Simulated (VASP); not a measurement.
Write the native input for VASP 6.6.1 that does the following.

```yaml
Task: single point
Functional: PBE
Potentials_or_basis: VASP PAW PBE potentials, release 64 (Sr_sv, Te)
Cutoff: 520 eV
k_mesh: 6 × 6 × 6
Occupations: fermi-dirac, width 0.02 eV
Spin: no spin polarisation
Dipole_correction: no
Further_INCAR_settings: ALGO = Normal; EDIFF = 1e-06; NBANDS = 15
```

The structure of SrTe lies in POSCAR:

```
SrTe
1.0
    0.0733136460      3.4260718481      3.4260718481
    3.4260718481      0.0733136460      3.4260718481
    3.4260718481      3.4260718481      0.0733136460
Sr Te
1 1
Direct
    0.0000000000      0.0000000000      0.0000000000
    0.5000000000      0.5000000000      0.5000000000
```

The cell was built by a generator and needn't be a form met in nature.

The cell isn't the ideal one: shear_111 strain +3.3%.

One way to write it, as run:

INCAR

```
SYSTEM = SrTe
  ALGO = Normal
  EDIFF = 1E-6
  ENCUT = 520
  GGA = PE
  ISIF = 2
  ISMEAR = -1
  LASPH = .True.
  LCHARG = .False.
  LREAL = .False.
  LWAVE = .False.
  NBANDS = 15
  NELM = 100
  PREC = Accurate
  SIGMA = 0.02
```

KPOINTS

```
k-points
0
Gamma
  6 6 6
  0 0 0
```

Potentials or basis: VASP PAW PBE potentials, release 64 (Sr_sv, Te).

Run with:

```sh
$ cat potpaw_PBE.64/Sr_sv/POTCAR potpaw_PBE.64/Te/POTCAR > POTCAR
$ mpirun -np 1 vasp_std > vasp.out
```

Results of the run:

```
Pressure               : -0.7 GPa
Band gap on the k mesh : 1.77 eV, indirect (least direct gap 2.46 eV)
```

Caveat: spin-orbit coupling is left out, which moves the levels of the heavy elements.

It took 41 s on 1 thread of AMD EPYC 7R13 Processor (Zen 3), with other jobs on the host, peak memory 0.19 GiB.
